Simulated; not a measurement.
**In: changes ranked by their effect on the pressure**

```yaml
crystal:
  lattice:
    - [0.00000, 2.39561, 2.39561]
    - [2.39561, 0.00000, 2.39561]
    - [2.39561, 2.39561, 0.00000]
  atoms:
    - { symbol: In, position: [0.00000, 0.00000, 0.00000] }
```

The structure comes from a relaxation in the same program, started in the fcc type, and has space group Fm-3m. Whether it is a known phase or the ground state wasn't checked.

Computed with an electronic-structure code, DFT, PBE, all-electron LAPW, scalar-relativistic.

Numerical set-up: a Γ-centred 15×15×15 k mesh, Fermi–Dirac smearing of 0.05 eV, basis error target 0.5 meV/atom, no spin polarisation.

Spin–orbit coupling is off unless a change turns it on.

In this reference run the pressure is 0.0 GPa (positive in compression). Each change below is made alone, on the same k mesh, with fractional coordinates held unless an atom is moved; x, y and z are the Cartesian axes.

(1) Order the changes by the shift of the pressure, most negative first.
A. spin-orbit coupling on
B. functional pbesol
C. volume scaled by 1.025
D. volume scaled by 0.975
E. functional lda
F. functional r2scan

Results:

(1) E (-4.1 GPa), B (-2.7 GPa), F (-1.7 GPa), C (-0.8 GPa), A (-0.1 GPa), D (+0.9 GPa).

Run times: 7 timed runs behind this needed 3.7 to 31 s of wall time each (median 7.4 s), on one thread of Arm Neoverse V1 (where recorded). Some hosts were shared, and the program was a development build.
